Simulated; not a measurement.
## What a trial cell of SrIrRh relaxes into

Method: DFT PBE, scalar-relativistic, plane waves, PAW. Cutoff 420 eV, Γ-centred k mesh, Gaussian smearing, no spin polarisation in the final step.

SrIrRh was placed on the sites of a reported RbLiS cell (P4/nmm, No. 129), with Sr in place of Rb, Ir in place of Li, Rh in place of S, at a guessed volume.

```
Sr Ir Rh
1.0
     4.06102    0.00000    0.00000
     0.00000    4.06102    0.00000
     0.00000    0.00000    6.65975
Sr Ir Rh
2 2 2
Direct
  0.00000 0.50000 0.65760
  0.50000 0.00000 0.34240
  0.00000 0.00000 0.00000
  0.50000 0.50000 0.00000
  0.00000 0.50000 0.17980
  0.50000 0.00000 0.82020
```

Cell and atoms relax at zero pressure; the relaxation can't lower the symmetry of the start. After a coarse first stage the cell is made exact in the group found at 0.06 Å.

The zero of energy is the elements' standard structures at the same level; no fitted shifts are applied.

Problem. Describe the relaxed structure.

Solution. It keeps P4/nmm (No. 129). The result has the matlockite structure. Conventional cell: a = 4.759 Å, c = 6.408 Å. Sr has 1 Rh at 3.04 Å, 4 Ir at 3.23 Å, 1 Rh at 3.37 Å, 4 Rh at 3.62 Å and 4 Sr at 3.94 Å; around Ir lie 4 Rh at 2.53 Å; around Rh lie 4 Ir at 2.53 Å.

```cif
data_structure
_symmetry_space_group_name_H-M 'P4/nmm:1'
_symmetry_Int_Tables_number 129
_cell_length_a 4.7589
_cell_length_b 4.7589
_cell_length_c 6.4077
_cell_angle_alpha 90.000
_cell_angle_beta 90.000
_cell_angle_gamma 90.000
_cell_volume 145.11
loop_
_atom_site_label
_atom_site_type_symbol
_atom_site_symmetry_multiplicity
_atom_site_Wyckoff_symbol
_atom_site_fract_x
_atom_site_fract_y
_atom_site_fract_z
_atom_site_occupancy
Sr1 Sr 2 c 0.00000 0.50000 0.65947 1
Ir1 Ir 2 a 0.00000 0.00000 0.00000 1
Rh1 Rh 2 c 0.00000 0.50000 0.13380 1
```

Problem. What are its volume, energy, density and gap?

Solution. The volume per atom is 24.19 Å³, the density is 8.76 g/cm³ and the energy over the elements is 0.02 eV/atom. The gap on the 8×8×6 mesh is 0 eV (a metal).

The final run used a 8×8×6 mesh on its 6-atom cell and 0.10 eV smearing. The k mesh leaves about 4 meV/atom of noise in metals. Spin–orbit coupling is left out. A structure relaxed within its symmetry needn't be a true minimum.

Cost: 3 runs of about 5.7 core-minutes in all, on Intel Xeon Processor @ 2.70GHz (shared hosts).